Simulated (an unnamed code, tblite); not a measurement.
## A script for TiS₂ (GFN2-xTB)

These are simulated results from tblite 0.8.0, not measurements. The cell was built from a prototype and was relaxed with r2SCAN in plane waves (unnamed code). It may be hypothetical. It is a single sheet, repeated along a and b, with vacuum along c. All runs are without spin polarisation.

The sheet's in-plane cell has a = 3.425 Å, b = 3.425 Å (γ = 120.0°), and its outermost atoms lie 2.80 Å apart along the normal. Around Ti lie 6 S at 2.42 Å; around S lie 3 Ti at 2.42 Å.

tblite solves periodic systems at the zone centre alone, so the script builds a cluster of 3×3×1 conventional cells (27 atoms), which folds in a coarse mesh of k points.

run.py reads:

```python
import json
from ase import Atoms
from ase.build import make_supercell
from ase.units import Bohr, GPa, Hartree
from tblite.interface import Calculator

atoms = Atoms(['Ti', 'S', 'S'],
              cell=[[3.425499, 0.0, 0.0], [-1.7127495, 2.96656916, 0.0], [0.0, 0.0, 30.11318319]],
              scaled_positions=[[0.0, 0.0, 0.298872422], [0.333333333, 0.666666667, 0.345400298], [0.666666667, 0.333333333, 0.252344547]],
              pbc=True)
cluster = make_supercell(atoms, [[3, 0, 0], [0, 3, 0], [0, 0, 1]])
calc = Calculator('GFN2-xTB', cluster.numbers, cluster.positions / Bohr, lattice=cluster.cell[:] / Bohr, periodic=cluster.pbc)
calc.set('temperature', 0.02 / Hartree)
calc.set('max-iter', 150)
res = calc.singlepoint()
levels = res.get('orbital-energies') * Hartree
nv = round(res.get('orbital-occupations').sum() / 2)
cells = len(cluster) // len(atoms)
out = {'energy_per_cell': res.get('energy') * Hartree / cells, 'homo': levels[nv - 1], 'lumo': levels[nv],
       'stress': (-res.get('virial') * Hartree / cluster.get_volume() / GPa).tolist(), 'charges': res.get('charges')[:len(atoms)].tolist(), 'electrons': 2 * nv / cells}
json.dump(out, open('results.json', 'w'))
for key, value in out.items():
    print(key, value)
```

Command: `python run.py`.

What it printed:

```
------------------------------------------------------------
  cycle        total energy    energy error   density error
------------------------------------------------------------
      1     -70.70802209327  -7.0938660E+01   6.8524661E-01
      2     -71.44823439409  -7.4021230E-01   5.5164351E-01
      3     -72.38693504866  -9.3870065E-01   3.6817132E-01
      4     -73.46750774445  -1.0805727E+00   8.6220711E-02
      5     -73.51752479646  -5.0017052E-02   2.3320564E-02
      6     -73.52198715299  -4.4623565E-03   4.7861273E-03
      7     -73.52216965156  -1.8249857E-04   1.6979970E-03
      8     -73.52216788590   1.7656605E-06   1.2700044E-03
      9     -73.52217276251  -4.8766104E-06   1.2081978E-03
     10     -73.52218490091  -1.2138401E-05   2.9670237E-04
     11     -73.52218572895  -8.2804246E-07   6.6473905E-05
     12     -73.52218576102  -3.2073515E-08   4.8119644E-05
     13     -73.52218577450  -1.3481483E-08   2.7016881E-05
     14     -73.52218578039  -5.8899872E-09   8.2587970E-06
------------------------------------------------------------

energy_per_cell -222.2933976250617
homo -12.405746046968071
lumo -12.050566976994457
stress [[1.176750606726663, -3.29219381655275e-07, 1.0618258860402657e-08], [-3.292193817217793e-07, 1.1767501998560048, -1.5080109695510504e-08], [1.0618258892965495e-08, -1.508010969833184e-08, -0.3039885857658245]]
charges [0.6322532270675686, -0.3161276536871604, -0.3161277291117023]
electrons 16.0
```

The cycle table is in hartree for the whole cluster, and the lines after it are in eV (the energy for one cell). The printed stress is in GPa and positive in compression, and the pressure is its mean diagonal, here averaged over the vacuum too.

GFN2-xTB gives a gap of 0.36 eV. On the same cell, plane-wave PBE (unnamed code, 12×12×1 k points and the special points) gives a gap of 0.13 eV and r2SCAN a gap of 0.35 eV; on shared hosts these took about 8 and 25 core-seconds on the 3-atom cell. Semilocal gaps usually lie below measured ones. xTB was fitted to molecules, so gaps, charges and pressures of solids can be far off, and the gap also depends on the size of the cluster.

xTB was fitted mostly to molecules, and a small cluster samples few k points, so gaps, pressures and kinks along a curve can be far from a solid's.
